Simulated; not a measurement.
Method: DFT PBE, scalar-relativistic, plane waves, PAW. Several structures of Mg2CdSe3 were relaxed, and the powder pattern of one of them was computed from 10° to 70° in 2θ (λ = 1.5406 Å; lines under 1 % are left out).

Cu Kα1 powder pattern (kinematic, no thermal factors).
```tsv
2θ (°)	relative intensity
18.30	4
26.00	8
27.61	1
27.61	13
31.99	100
37.10	2
38.29	6
45.86	34
45.87	34
46.86	1
46.87	2
49.78	2
53.48	1
54.38	1
54.38	2
57.00	6
57.01	18
60.40	2
61.23	1
63.68	2
66.88	11
67.66	2
```

Question: Which structure gives it?
A.

Space group P-3m1 (No. 164). a = 3.954 Å, b = 3.954 Å, c = 9.686 Å, α = 90.00°, β = 90.00°, γ = 120.00°
```csv
atom,site,symmetry,x,y,z
Mg,2d,3m.,0.6667,0.3333,0.1628
Cd,1b,-3m.,0.0000,0.0000,0.5000
Se,2d,3m.,0.6667,0.3333,0.6758
Se,1a,-3m.,0.0000,0.0000,0.0000
```

B.

Space group P3m1 (No. 156). a = 4.291 Å, b = 4.291 Å, c = 10.482 Å, α = 90.00°, β = 90.00°, γ = 120.00°
```tsv
atom	site	symmetry	x	y	z
Mg	1c	3m.	0.6667	0.3333	0.3352
Mg	1b	3m.	0.3333	0.6667	0.6620
Cd	1a	3m.	0.0000	0.0000	0.0023
Se	1a	3m.	0.0000	0.0000	0.2576
Se	1c	3m.	0.6667	0.3333	0.5832
Se	1b	3m.	0.3333	0.6667	0.9096
```

C.

Space group P6_3mc (No. 186). a = 4.301 Å, b = 4.301 Å, c = 20.877 Å, α = 90.00°, β = 90.00°, γ = 120.00°
| atom | site | symmetry | x | y | z |
| --- | --- | --- | --- | --- | --- |
| Mg | 2b | 3m. | 0.6667 | 0.3333 | 0.1674 |
| Mg | 2b | 3m. | 0.6667 | 0.3333 | 0.8303 |
| Cd | 2b | 3m. | 0.6667 | 0.3333 | 0.5009 |
| Se | 2b | 3m. | 0.6667 | 0.3333 | 0.2919 |
| Se | 2b | 3m. | 0.6667 | 0.3333 | 0.6294 |
| Se | 2b | 3m. | 0.6667 | 0.3333 | 0.9551 |

Answer: A. Its strongest line, at 2θ = 31.99°, has d = λ/(2 sin θ) = 2.796 Å and is the (1 0 2) reflection of the conventional P-3m1 cell with a = 3.954 Å, c = 9.686 Å. The others have their strongest lines at 25.4° (B); 23.9° (C).

The cells needn't be stable.
